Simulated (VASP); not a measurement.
A run of VASP 6.6.1 is set up as follows.

INCAR

```
PREC = Accurate
ENCUT = 520
EDIFF = 1E-6
ISMEAR = -1
SIGMA = 0.05
LREAL = False
LASPH = True
NELM = 80
ALGO = Normal
ISIF = 2
LWAVE = False
LCHARG = False
METAGGA = R2SCAN
LMIXTAU = True
IBRION = 2
NSW = 40
EDIFFG = -0.01
KPAR = 4
```

Contents of KPOINTS:

```
Automatic mesh
0
Gamma
  12 12 1
```

Contents of POSCAR:

```
MoS2
1.0
    3.1916000000      0.0000000000      0.0000000000
   -1.5958000000      2.7366402760      0.0000000000
    0.0000000000      0.0000000000     20.0000000000
Mo S
1 2
Direct
    0.3333333333      0.6666666667      0.5000000000
    0.6666666667      0.3333333333      0.5782500000
    0.6666666667      0.3333333333      0.4217500000
```

Potentials or basis: VASP PAW PBE potentials, release 64 (Mo_sv, S).

Command:

```bash
$ cat potpaw_PBE.64/Mo_sv/POTCAR potpaw_PBE.64/S/POTCAR > POTCAR
$ mpirun -np 4 vasp_std > vasp.out
```

(1) Predict the band gap on the k mesh.

(2) Estimate the energy gained by relaxing.

## Answers

(1) 1.75 eV, indirect (least direct gap 1.80 eV).

(2) 0.7 meV/atom.

Cost: the r2SCAN relaxation behind this (3 atoms in its input) took 13 min on 4 MPI ranks of Intel Xeon Platinum 8488C (Sapphire Rapids). The host was shared, so the time is rough.
